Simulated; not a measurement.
Single sheet of TiSeS (a trial structure of the 1T type):

```
CELL_PARAMETERS angstrom
3.42708 0.00000 0.00000
-1.71354 2.96794 0.00000
0.00000 0.00000 32.00000
ATOMIC_POSITIONS crystal
Ti 0.00000 0.00000 0.50293
S 0.33333 0.66667 0.54526
Se 0.66667 0.33333 0.45181
```

Method: DFT PBE+D3(BJ), scalar-relativistic, plane waves, PAW. Plane waves to 420 eV, a k mesh through Γ of 15×15×1 on the computed 6-atom cell and Gaussian smearing (0.10 eV); no spin polarisation. The sheet is isolated along c (Coulomb cut-off).

Two copies are stacked at this cell; shifts count in fractions of a and b, turns are about the origin, and heights relax. Binding counts from two free sheets, negative where bound; one atom of each layer keeps its place in the plane.

(1) Order the stackings from most to least strongly bound.
A. Upper layer turned by 180 degrees and shifted by (0.5, 0)
B. Upper layer shifted by (0.5, 0)
C. Upper layer shifted by (0, 0)
D. Upper layer shifted by (0.667, 0.333)
E. Upper layer turned by 180 degrees and shifted by (0.333, 0.667)
F. Upper layer turned by 180 degrees and shifted by (0.667, 0.333)
G. Upper layer shifted by (0.333, 0.667)
H. Upper layer turned by 180 degrees and shifted by (0, 0)

Results:

(1) C (-32.2 meV/Å²), E (-29.9 meV/Å²), F (-28.2 meV/Å²), A (-27.8 meV/Å²), G (-27.5 meV/Å²), B (-24.6 meV/Å²), H (-22.2 meV/Å²), D (-21.9 meV/Å²).

Wall-clock times, where recorded: PBE+D3(BJ) cell relaxation (3 atoms), 66 s; PBE+D3(BJ) relaxation (8 runs, 6 atoms), 2.1 to 6.6 min each. They ran on 2 threads (processor not recorded). Each time covers all that its run computed. The program was a development build.
